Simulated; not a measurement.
# Si/ZrSe2/Ca: a contact from a semiconductor to a metal, part 4 of 5

Aim: where the metal's Fermi level sits in the semiconductor's gap in Si/ZrSe2/Ca, and what the stack passes. The semiconductor is Si diamond(111), undoped, with its far face capped by hydrogen, and the metal is Ca fcc(111), with ZrSe2 1T layers between them (two layers in the relaxed core). After relaxation the nearest pair at the metal is Ca–Se at 2.97 Å, at a slant. The common net has a side of 3.868 Å, which strains the semiconductor by +0.0 %, the layer between by +2.3 % and the metal by -0.9 %, against typed lattice constants near PBE's. The first steps treat the bulk crystals alone.

PBE+D3(BJ) DFT, plane waves, PAW files (the session's first sound run).

So far. Step 4 (Relaxation): The largest force component on a free atom ends at 0.018 eV/Å. At one or more of this run's solves the program warned of density in the dipole ramp over its bound, where dipole, forces and levels can be off. Step 5 (The contact's transmission, atomic planes in the …): The semiconductor's channels close between -0.25 and +0.30 eV. In the worse lead the potential repeats within 3.4 meV, which the program lets pass.

### 6. T(E) from the semiconductor into the metal, atomic planes in the barrier 6, gap between the electrodes 13.5 Å

Level of this step: PBE DFT, plane waves, PAW files; ballistic transmission by layer matching between semi-infinite leads.

System of this step: Si/ZrSe2/Ca. The cell holds 28 atoms: 12 Si, 4 Se, 2 Zr, 9 Ca and 1 H. Its edges and angles: a = 3.868 Å, b = 3.868 Å, c = 70.330 Å, α = 90.0°, β = 90.0°, γ = 120.0°. Regions: left electrode, 12 atoms (12 Si); barrier, 6 atoms (4 Se and 2 Zr); right electrode, 9 atoms (9 Ca). Vacuum lies along c.

A thicker layer between them.

The input, input.yaml:

```yaml
crystal:
  lattice:
    - [3.868, 0.0, 0.0]
    - [-1.934, 3.3497862618, 0.0]
    - [0.0, 0.0, 70.330458797]
  atoms:
    - { symbol: Si, position: [0.0, 0.0, 0.1208580201] }
    - { symbol: Si, position: [0.33333333, 0.66666667, 0.1317879805] }
    - { symbol: Si, position: [0.33333333, 0.66666667, 0.1651954182] }
    - { symbol: Si, position: [0.66666667, 0.33333333, 0.1761253787] }
    - { symbol: Si, position: [0.66666667, 0.33333333, 0.2095328164] }
    - { symbol: Si, position: [0.0, 0.0, 0.2204627768] }
    - { symbol: Si, position: [0.0, 0.0, 0.2538702146] }
    - { symbol: Si, position: [0.33333333, 0.66666667, 0.264800175] }
    - { symbol: Si, position: [0.33333333, 0.66666667, 0.2982076128] }
    - { symbol: Si, position: [0.66666667, 0.33333333, 0.3091375732] }
    - { symbol: Si, position: [0.66666667, 0.33333333, 0.342701789] }
    - { symbol: Si, position: [0.0, 0.0, 0.3527120574] }
    - { symbol: Se, position: [0.33333333, 0.66666667, 0.3872208042] }
    - { symbol: Zr, position: [0.0, 0.0, 0.4093146458] }
    - { symbol: Se, position: [0.66666667, 0.33333333, 0.4311339921] }
    - { symbol: Se, position: [0.33333333, 0.66666667, 0.471414564] }
    - { symbol: Zr, position: [0.0, 0.0, 0.4926137387] }
    - { symbol: Se, position: [0.66666667, 0.33333333, 0.5168901014] }
    - { symbol: Ca, position: [0.0, 0.0, 0.5446981981] }
    - { symbol: Ca, position: [0.33333333, 0.66666667, 0.5895192216] }
    - { symbol: Ca, position: [0.66666667, 0.33333333, 0.6340442673] }
    - { symbol: Ca, position: [0.0, 0.0, 0.6784485338] }
    - { symbol: Ca, position: [0.33333333, 0.66666667, 0.7228528002] }
    - { symbol: Ca, position: [0.66666667, 0.33333333, 0.7672570666] }
    - { symbol: Ca, position: [0.0, 0.0, 0.811661333] }
    - { symbol: Ca, position: [0.33333333, 0.66666667, 0.8560655994] }
    - { symbol: Ca, position: [0.66666667, 0.33333333, 0.9004698658] }
    - { symbol: H, position: [0.0, 0.0, 0.0995301342] }
kpoints:
  mp_grid: { grid: [8, 8, 1] }
scf:
  occupations: { method: fermi_dirac, width: 0.1 }
  max_iter: 150
hamiltonian:
  xc: pbe
efield:
  axis: 3
  dipole_correction: true
output:
  transmission:
    kmesh: [12, 12]
    e_range: [-2.5, 2.5]
    de: 0.05
    leads: [[4, 6], [23, 24]]
  dos: { projected: true, e_range: [-6, 5], de: 0.05 }
  write_potential: true
  write_density: true
  volumetric_format: npy
```

On the command line:

```console
$ dft run input.yaml --threads 4 --pin off --max-ram 16384MiB --backend cpu --events-out ev --progress --plain --runs-dir out
```

Numbers of over 12 decimals in the logs are rounded to 6 here.

Output:

```text
[...]
Crystal: 28 atoms, lattice volume = 911.270 Å³
Basis set: ecut = 420 eV, 17959 PW (Γ)
Bands: 142, of which v1, the nominal top of the filled ones, is band 114 counted from 1 (113 counted from 0)
Symmetry: 6 space group operations
[...]
k-points: 10 of 64 (time reversal used)
[...]
SCF iter   1: F=—  HF=-54249.067513 eV  |F-HF|=—  |Δ(HF+E_count)|=         —  Δρ=5.57e-3  dr2=4.39e1  ethr=1.77e-3  p=0.086 e·Å  D=1.71e-2 V/Å  ΔV_dip=-1.20 eV  dr2_dipole=1.17e1  V_vac-E_F(+/−)=2.60/3.93 eV  ⟨swp⟩=17.6  Hψ=9420  notcnv=0
[...]
SCF iter  16: F=-54248.849727 eV  HF=-54248.849727 eV  |F-HF|=5.08e-8  |Δ(HF+E_count)|=   2.94e-9  Δρ=6.66e-7  dr2=4.28e-8  ethr=4.41e-11  p=0.106 e·Å  D=2.11e-2 V/Å  ΔV_dip=-1.48 eV  dr2_dipole=1.39e-8  V_vac-E_F(+/−)=2.81/4.40 eV  ⟨swp⟩=14.6  Hψ=3615  notcnv=0
[...]
SCF 1 converged in 16 iterations: F = -54248.849727 eV  dr2 = 4.28e-8
[...]
transmission: 116 of 1140 steps passed
transmission: 228 of 1140 steps passed
[...]
transmission: 1140 of 1140 steps passed
[...]
SCF converged after 16 iterations
Free energy (F): -54248.849727 eV
[...]
Internal energy: -54248.324037 eV  (E = F + TS)
E sigma→0 (E₀):  -54248.586882 eV
Entropy (-TS):   -0.525690 eV (-18.775 meV/atom)
Fermi energy:    4.841676 eV
Dipole field:    D = 0.021145 V/Å  (p = 0.106485 e·Å, saw-weighted, corrected)
Work function:   Φ+ = 2.8081 eV (in doubt: plateau slope 5.9e-1 eV/Å)   Φ− = 4.4016 eV (in doubt: plateau slope 1.1e-2 eV/Å)
[...]
--- Band table (eV; the first three rows and the last of 10) ---
  k-point 0: bands = [... 110 lower, 4.2913, 4.4367, 4.4367, 4.8556, 5.1341, 5.1393, 5.1393, 5.3013, ... 24 higher]
  k-point 1: bands = [... 110 lower, 4.0133, 4.2384, 4.3479, 4.8978, 5.0363, 5.2345, 5.2513, 5.4407, ... 24 higher]
  k-point 2: bands = [... 110 lower, 3.7806, 4.2035, 4.6156, 4.7782, 4.8305, 5.0583, 5.3068, 5.3707, ... 24 higher]
  k-point 9: bands = [... 110 lower, 4.7379, 4.7381, 4.7984, 4.8502, 4.9567, 5.0924, 5.1988, 5.2488, ... 24 higher]
--- Transmission ---
  basis      : 121 plane waves across, 60 finite elements along
  points     : 19, standing for a mesh of 12 x 12
[...]
channels       : 0.000000e0 a spin
[...]
slowest decay  : 0.0729 /Å at (0.0000, 0.0000)
[...]
channels       : 1.111111e0 a spin
[...]
junction   : crystal 0 to crystal 1, 16.30 to 49.28 Å
    transmission   : 0.000000e0 a spin
[...]
```

Elapsed: 3.1 min, on 4 threads of Arm Neoverse V2, shared host; peak memory 3.4 GiB; 12 min of CPU time.

Numbers from this step:

- free energy: -54248.8497 eV
- Fermi energy: 4.842 eV
- potential step in the lower lead: 5 meV
- potential step in the upper lead: 3.8 meV

One spin. Table of transmission, zone mean by energy, zero at the Fermi level:

energy (eV), transmission, zone mean and a bar:
```
   -2.400      0.144 ##############################
   -2.200      0.102 #####################
   -2.000      0.060 ############
   -1.800      0.029 ######
   -1.600      0.034 #######
   -1.500      0.077 ################
   -1.400      0.043 #########
   -1.200      0.038 ########
   -1.000      0.015 ###
   -0.800      0.001 
   -0.600      0.000 
   -0.400      0.000 
   -0.200      0.000 
    0.000      0.000 
    0.200      0.000 
    0.400      0.000 
    0.600      0.000 
    0.800      0.000 
    1.000      0.000 
    1.200      0.001 
    1.400      0.038 ########
    1.600      0.027 ######
    1.650      0.067 ##############
    1.800      0.055 ###########
    1.900      0.118 #########################
    2.000      0.076 ################
    2.050      0.090 ###################
    2.200      0.020 ####
    2.350      0.060 #############
    2.400      0.024 #####
```

One spin. Open channels, zone mean against energy, zero at the Fermi level:

```csv
energy (eV),lower lead,upper lead
-2.400,1.76,0.424
-2.200,1.59,0.507
-2.000,1.59,0.590
-1.800,1.30,0.590
-1.600,1.34,0.632
-1.400,0.979,0.757
-1.200,0.688,0.840
-1.000,0.562,0.861
-0.800,0.312,0.896
-0.600,0.146,0.896
-0.400,0.104,0.833
-0.200,0,0.667
0.000,0,1.11
0.200,0,0.778
0.400,0.0625,1.07
0.600,0.208,1.38
0.800,0.375,1.05
1.000,0.667,1.38
1.200,0.840,1.11
1.400,1.24,1.07
1.600,1.44,0.944
1.800,1.90,0.903
2.000,2.15,0.778
2.200,2.40,0.611
2.400,2.12,0.556
```

Projected DOS an atom over height of the atomic layer and energy from the Fermi level. Layers: H Si Si Si Si Si Si Si Si Si Si Si Si Se Zr Se Se Zr Se Ca Ca Ca Ca Ca Ca Ca Ca Ca; projections on atoms miss part of the total, and the computed bands can run out at the top of the range; a column is the mean of 2 neighbouring layers, the last of those left over.

Values in states/eV, 22 rows by 14 columns, each cell a mean:
```
0.06 0.16 0.19 0.20 0.19 0.16 0.25 1.09 0.78 0.11 0.02 0.03 0.03 0.04
0.02 0.07 0.11 0.12 0.11 0.12 0.25 1.14 1.23 0.22 0.08 0.09 0.08 0.10
0.00 0.00 0.01 0.03 0.09 0.15 0.50 0.79 1.02 0.24 0.14 0.12 0.12 0.10
0.00 0.00 0.01 0.03 0.12 0.19 0.94 0.36 0.96 0.30 0.20 0.22 0.23 0.27
0.01 0.02 0.03 0.03 0.05 0.06 0.18 0.14 0.47 0.34 0.48 0.48 0.45 0.54
0.07 0.12 0.13 0.13 0.13 0.10 0.06 0.02 0.06 0.24 0.48 0.53 0.58 0.53
0.10 0.19 0.24 0.25 0.22 0.19 0.24 0.15 0.04 0.20 0.64 0.68 0.66 0.68
0.18 0.36 0.39 0.39 0.34 0.32 0.45 0.36 0.05 0.12 0.53 0.60 0.57 0.53
0.25 0.54 0.58 0.54 0.54 0.50 0.65 0.55 0.09 0.13 0.45 0.41 0.44 0.46
0.33 0.74 0.71 0.69 0.75 0.67 0.93 1.00 0.36 0.19 0.47 0.34 0.31 0.43
0.29 0.71 0.61 0.54 0.56 0.68 0.68 0.98 0.98 0.32 0.42 0.47 0.49 0.40
0.39 0.86 0.57 0.77 0.65 0.78 0.60 1.26 1.81 0.41 0.22 0.24 0.26 0.23
0.39 0.81 0.81 0.77 0.74 0.74 0.70 1.15 1.46 0.25 0.30 0.28 0.27 0.29
0.37 0.58 0.62 0.49 0.60 0.50 1.27 1.48 0.84 0.29 0.20 0.20 0.21 0.19
0.41 0.57 0.63 0.64 0.64 0.56 0.82 0.75 0.99 1.03 0.14 0.10 0.09 0.13
0.46 0.47 0.48 0.63 0.59 0.48 0.76 0.73 0.88 0.83 0.06 0.12 0.12 0.07
0.71 0.60 0.53 0.54 0.48 0.43 0.99 1.17 0.86 0.86 0.01 0.02 0.03 0.01
0.28 0.27 0.29 0.22 0.26 0.32 0.75 0.63 0.53 0.77 0.00 0.00 0.00 0.00
0.05 0.09 0.14 0.14 0.17 0.19 0.57 0.60 0.62 0.96 0.00 0.00 0.00 0.00
0.09 0.10 0.13 0.12 0.10 0.14 0.20 0.16 0.45 0.97 0.00 0.00 0.00 0.00
0.13 0.15 0.21 0.21 0.17 0.21 0.15 0.04 0.45 0.88 0.00 0.00 0.00 0.00
0.09 0.15 0.18 0.18 0.16 0.18 0.11 0.01 0.08 0.16 0.00 0.00 0.00 0.00
```
Columns: height of the atomic layer (Å) from 7.75 to 61.8 (not evenly spaced); rows upwards: energy from the Fermi level (eV) from -6 to 1.05.

The semiconductor's channels close between -0.25 and +0.30 eV. In the worse lead the potential repeats within 5 meV, which the program lets pass. At one or more of this run's solves the program warned of density in the dipole ramp over its bound, where dipole, forces and levels can be off.

### 7. The contact's transmission, atomic planes in the barrier 9, gap between the electrodes 19.36 Å

System of this step: Si/ZrSe2/Ca. The cell holds 31 atoms: 12 Si, 6 Se, 3 Zr, 9 Ca and 1 H. Its edges and angles: a = 3.868 Å, b = 3.868 Å, c = 76.189 Å, α = 90.0°, β = 90.0°, γ = 120.0°. Regions: left electrode, 12 atoms (12 Si); barrier, 9 atoms (6 Se and 3 Zr); right electrode, 9 atoms (9 Ca). Vacuum lies along c.

A thicker layer between them.

The input, input.yaml:

```yaml
crystal:
  lattice:
    - [3.868, 0.0, 0.0]
    - [-1.934, 3.3497862618, 0.0]
    - [0.0, 0.0, 76.1889222174]
  atoms:
    - { symbol: Si, position: [0.0, 0.0, 0.1115647755] }
    - { symbol: Si, position: [0.33333333, 0.66666667, 0.1216542886] }
    - { symbol: Si, position: [0.33333333, 0.66666667, 0.1524928981] }
    - { symbol: Si, position: [0.66666667, 0.33333333, 0.1625824113] }
    - { symbol: Si, position: [0.66666667, 0.33333333, 0.1934210208] }
    - { symbol: Si, position: [0.0, 0.0, 0.203510534] }
    - { symbol: Si, position: [0.0, 0.0, 0.2343491435] }
    - { symbol: Si, position: [0.33333333, 0.66666667, 0.2444386566] }
    - { symbol: Si, position: [0.33333333, 0.66666667, 0.2752772662] }
    - { symbol: Si, position: [0.66666667, 0.33333333, 0.2853667793] }
    - { symbol: Si, position: [0.66666667, 0.33333333, 0.3163501116] }
    - { symbol: Si, position: [0.0, 0.0, 0.3255906514] }
    - { symbol: Se, position: [0.33333333, 0.66666667, 0.3574458861] }
    - { symbol: Zr, position: [0.0, 0.0, 0.377840846] }
    - { symbol: Se, position: [0.66666667, 0.33333333, 0.3979824177] }
    - { symbol: Se, position: [0.33333333, 0.66666667, 0.4351656594] }
    - { symbol: Zr, position: [0.0, 0.0, 0.4547347468] }
    - { symbol: Se, position: [0.66666667, 0.33333333, 0.4748763185] }
    - { symbol: Se, position: [0.33333333, 0.66666667, 0.5120595601] }
    - { symbol: Zr, position: [0.0, 0.0, 0.5316286475] }
    - { symbol: Se, position: [0.66666667, 0.33333333, 0.554038306] }
    - { symbol: Ca, position: [0.0, 0.0, 0.5797081296] }
    - { symbol: Ca, position: [0.33333333, 0.66666667, 0.6210826898] }
    - { symbol: Ca, position: [0.66666667, 0.33333333, 0.6621840311] }
    - { symbol: Ca, position: [0.0, 0.0, 0.7031738803] }
    - { symbol: Ca, position: [0.33333333, 0.66666667, 0.7441637294] }
    - { symbol: Ca, position: [0.66666667, 0.33333333, 0.7851535786] }
    - { symbol: Ca, position: [0.0, 0.0, 0.8261434278] }
    - { symbol: Ca, position: [0.33333333, 0.66666667, 0.8671332769] }
    - { symbol: Ca, position: [0.66666667, 0.33333333, 0.9081231261] }
    - { symbol: H, position: [0.0, 0.0, 0.0918768739] }
kpoints:
  mp_grid: { grid: [8, 8, 1] }
scf:
  occupations: { method: fermi_dirac, width: 0.1 }
  max_iter: 150
hamiltonian:
  xc: pbe
efield:
  axis: 3
  dipole_correction: true
output:
  transmission:
    kmesh: [12, 12]
    e_range: [-2.5, 2.5]
    de: 0.05
    leads: [[4, 6], [26, 27]]
  dos: { projected: true, e_range: [-6, 5], de: 0.05 }
  write_potential: true
  write_density: true
  volumetric_format: npy
```

Output:

```text
[...]
Crystal: 31 atoms, lattice volume = 987.178 Å³
Basis set: ecut = 420 eV, 19503 PW (Γ)
Bands: 167, of which v1, the nominal top of the filled ones, is band 136 counted from 1 (135 counted from 0)
Symmetry: 6 space group operations
[...]
k-points: 10 of 64 (time reversal used)
[...]
points     : 19, standing for a mesh of 12 x 12
[...]
channels       : 0.000000e0 a spin
[...]
slowest decay  : 0.0723 /Å at (0.0000, 0.0000)
[...]
channels       : 1.111111e0 a spin
[...]
junction   : crystal 0 to crystal 1, 16.30 to 55.13 Å
    transmission   : 0.000000e0 a spin
[...]
[key lines of the parts left out:]
SCF converged after 15 iterations
Free energy (F): -69374.826753 eV
Fermi energy:    5.193270 eV
Dipole field:    D = 0.020285 V/Å  (p = 0.110666 e·Å, saw-weighted, corrected)
Work function:   Φ+ = 2.6497 eV (in doubt: plateau slope 1.1e0 eV/Å)   Φ− = 4.4166 eV (in doubt: plateau slope 1.9e-2 eV/Å)
```

The job ended after 4 min (4 threads; peak memory 4.1 GiB; 15 min of CPU time).

One spin. Transmission, zone mean against energy, zero at the Fermi level:

energy (eV), transmission, zone mean and a bar:
```
    -2.50      0.065 #############
    -2.45      0.093 ##################
    -2.35      0.100 ###################
    -2.25      0.057 ###########
    -2.15      0.063 ############
    -2.10      0.050 ##########
    -1.95      0.031 ######
    -1.80      0.041 ########
    -1.70      0.048 #########
    -1.55      0.032 ######
    -1.40      0.021 ####
    -1.30      0.021 ####
    -1.15      0.025 #####
    -1.00      0.020 ####
    -0.90      0.019 ####
    -0.75      0.010 ##
    -0.60      0.000 
    -0.45      0.000 
    -0.35      0.000 
    -0.20      0.000 
    -0.05      0.000 
     0.00      0.000 
     0.05      0.000 
     0.20      0.000 
     0.35      0.000 
     0.45      0.000 
     0.60      0.000 
     0.75      0.000 
     0.90      0.000 
     1.00      0.000 
     1.15      0.000 
     1.30      0.001 
     1.40      0.020 ####
     1.55      0.006 #
     1.70      0.011 ##
     1.80      0.078 ###############
     1.95      0.018 ####
     2.10      0.148 #############################
     2.15      0.154 ##############################
     2.25      0.012 ##
     2.35      0.015 ###
     2.50      0.000
```

The semiconductor's channels close between -0.25 and +0.30 eV. In the worse lead the potential repeats within 5.7 meV, which the program lets pass. At one or more of this run's solves the program warned of density in the dipole ramp over its bound, where dipole, forces and levels can be off.

### 8. Side by side

Times are for 4 threads of Arm Neoverse V2, shared host. Results by setting:

```csv
no.,gap between the electrodes (Å),potential step in the lower lead (meV),time,memory (GiB)
1,7.64,3.2,2.3 min,2.7
2,13.5,5,3.1 min,3.4
3,19.36,5.7,4 min,4.1
```

The runs together. The transmission, zone mean by energy, zero at the Fermi level:

```csv
energy (eV),7.64,13.5,19.36
-2.450,0.139,0.166,0.0927
-2.400,0.134,0.144,0.0553
-2.350,0.118,0.132,0.0997
-2.200,0.103,0.102,0.0462
-2.000,0.0856,0.0597,0.0250
-1.800,0.0917,0.0293,0.0413
-1.600,0.0647,0.0336,0.0268
-1.500,0.0556,0.0769,0.0259
-1.400,0.0485,0.0433,0.0208
-1.200,0.0333,0.0376,0.0499
-1.000,0.0272,0.0153,0.0200
-0.800,0.00265,0.00118,0.0351
-0.600,0,0,0
-0.400,0,0,0
-0.200,0,0,0
0.000,0,0,0
0.200,0,0,0
0.400,0.00801,5.5e-5,3.1e-6
0.600,0.0196,7.2e-5,1.2e-6
0.800,0.00793,1.7e-5,2.4e-7
1.000,0.0261,1.8e-4,1.1e-5
1.200,0.0575,8.4e-4,4.7e-5
1.400,0.0736,0.0383,0.0204
1.600,0.118,0.0272,0.0554
1.800,0.188,0.0550,0.0782
1.900,0.267,0.118,0.0179
2.000,0.279,0.0760,0.0266
2.150,0.199,0.0209,0.154
2.200,0.197,0.0195,0.0332
2.400,0.131,0.0244,0.0192
```

(Part 4 of 5 ends here.)

[Logs are printed without paths, hosts, clocks, repeated set-up lines and the standing remarks that a program may print on its own settings, such as how far it seeks lower states.]

[Hosts, paths, dates, database ids (printed as entryN), source tags and the programs' standing remarks are cut or masked in the printed files.]
